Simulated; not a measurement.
Computed with DFT PBE, scalar-relativistic, plane waves, PAW. Settings: cutoff 420 eV, Γ-centred meshes spaced at most about 0.3 Å⁻¹, and about 0.25 Å⁻¹ or finer for metals (2π included), Gaussian smearing. No spin polarisation.

All energies are static (0 K, no zero-point motion).

Question: Which of these relaxed structures of Zr₂Al₃N is the lowest in energy?
A. Space group P6/mmm (No. 191), hexagonal, a = 5.119 Å, c = 5.129 Å. Zr is surrounded by 3 N at 2.96 Å, 3 Zr at 2.96 Å and 6 Al at 2.96 Å; around Al lie 4 Al at 2.56 Å and 4 Zr at 2.96 Å; around N lie 6 Zr at 2.96 Å.
B. Space group P6mm (No. 183), hexagonal, a = 4.569 Å, c = 5.813 Å. Zr is surrounded by 3 Zr at 2.64 Å, 3 N at 2.64 Å, 1 Al at 2.82 Å, 1 Al at 3.00 Å and 3 Al at 3.26 Å; Al on a site of symmetry 3m has 3 Al at 2.64 Å, 1 Zr at 2.82 Å, 3 Al at 2.85 Å and 1 Zr at 3.00 Å; Al on a site of symmetry 6mm is surrounded by 1 N at 1.87 Å, 6 Al at 2.85 Å and 6 Zr at 3.26 Å; N is surrounded by 1 Al at 1.87 Å and 6 Zr at 2.64 Å.
C. Space group P6/mmm (No. 191), hexagonal, a = 5.274 Å, c = 6.790 Å. Zr has 1 N at 1.90 Å, 1 Zr at 2.98 Å, 6 Al at 3.03 Å and 1 Zr at 3.81 Å; around Al lie 4 Al at 2.64 Å and 4 Zr at 3.03 Å; N has 2 Zr at 1.90 Å.
D. Space group P-4m2 (No. 115), tetragonal, a = 2.817 Å, c = 12.850 Å. Around Zr lie 4 Zr at 2.82 Å and 4 Al at 2.94–2.96 Å; Al on a site of symmetry 2mm has 4 N at 2.35 Å, 1 Al at 2.49 Å, 4 Al at 2.82 Å and 2 Zr at 2.94 Å; Al on a site of symmetry -4m2 is surrounded by 4 Al at 2.82 Å and 4 Zr at 2.96 Å; N is surrounded by 8 Al at 2.35 Å and 4 N at 2.82 Å.

Answer: C. The next of these, D, lies 230 meV/atom higher. Counting Al or Zr atoms around N (for each partner element, those within 1.25 times its shortest distance or 1.15 times the sum of covalent radii, where it is the nearest in units of that sum or under 1.3; the shortest distance is added where it is long for a bond): C has N 2; D has N 8 from 2.4 Å; B has N 7; A has N 6 from 3.0 Å. All come from invented guesses. The lowest form computed isn't among them: it has space group Cmmm (No. 65), 17.3 Å³/atom and lies 196 meV/atom below the best shown.

Cells relaxed within their symmetry can be saddle points. Some types were kept out of the candidates beforehand, so the set may lack a known form.
